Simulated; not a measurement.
Guessed and relaxed cells of BiSe₄

The guess for BiSe₄ was proposed by analogy with related compounds (P4/mcc, No. 124). Its size is a guess.

start.cif

```cif
data_structure
_symmetry_space_group_name_H-M 'P4/mcc'
_symmetry_Int_Tables_number 124
_cell_length_a 6.3500
_cell_length_b 6.3500
_cell_length_c 6.8000
_cell_angle_alpha 90.000
_cell_angle_beta 90.000
_cell_angle_gamma 90.000
_cell_volume 274.19
loop_
_atom_site_label
_atom_site_type_symbol
_atom_site_symmetry_multiplicity
_atom_site_Wyckoff_symbol
_atom_site_fract_x
_atom_site_fract_y
_atom_site_fract_z
_atom_site_occupancy
Bi1 Bi 2 a 0.00000 0.00000 0.75000 1
Se1 Se 8 m 0.14300 0.67300 0.50000 1
```

Computed with an electronic-structure code, DFT PBE, scalar-relativistic, plane waves, PAW. Cutoff 420 eV, Gaussian smearing, Γ-centred meshes. Cell and atoms relax first on a coarse mesh, the cell is then made exact in the group found at 0.06 to 0.08 Å, and last on a converged mesh; the steps can't lower the symmetry of their start. No spin polarisation.

end.cif

```cif
data_structure
_symmetry_space_group_name_H-M 'P4/mcc'
_symmetry_Int_Tables_number 124
_cell_length_a 6.0297
_cell_length_b 6.0297
_cell_length_c 7.8203
_cell_angle_alpha 90.000
_cell_angle_beta 90.000
_cell_angle_gamma 90.000
_cell_volume 284.32
loop_
_atom_site_label
_atom_site_type_symbol
_atom_site_symmetry_multiplicity
_atom_site_Wyckoff_symbol
_atom_site_fract_x
_atom_site_fract_y
_atom_site_fract_z
_atom_site_occupancy
Bi1 Bi 2 a 0.00000 0.00000 0.75000 1
Se1 Se 8 m 0.14717 0.63026 0.50000 1
```

The symmetry stays P4/mcc (No. 124). The volume per atom grows by 3.7 %, from 27.4 to 28.4 Å³. The shortest distance goes from 2.83 Å (Bi–Se) to 2.37 Å (Se–Se). The ratio c/a of the conventional cell changes by a factor of 1.21.

```yaml
Volume_per_atom: 28.43 Å³
Density: 6.13 g/cm³
Energy_over_the_elements: −0.08 eV/atom
Gap_on_the_6×6×4_mesh_of_the_10-atom_cell: 0 eV (a metal)
```

Energies over the elements count from the elements' standard structures at the same level, with no fitted energy shifts. Whether it is stable depends on the other phases of the system, which aren't compared here.

The last run used Gaussian smearing of 0.10 eV. Spin–orbit coupling, which can matter for Bi, is left out. The reference form of Se is held partly by dispersion forces, which this level lacks. A structure relaxed within its symmetry needn't be a true minimum.

Of two of the runs behind this (PBE cell relaxation; inputs of 10 atoms), the shorter needed 3.3 min of wall time and the longer 6.8 min, on one thread of Intel Xeon at 2.5 GHz (Skylake/Cascade Lake). Launch command: `dft run input.yaml --threads 1 --pin off --max-ram 2560MiB --backend cpu --events-out ev --progress --plain --runs-dir out`. The hosts were shared, so the times are rough. The program was a development build.
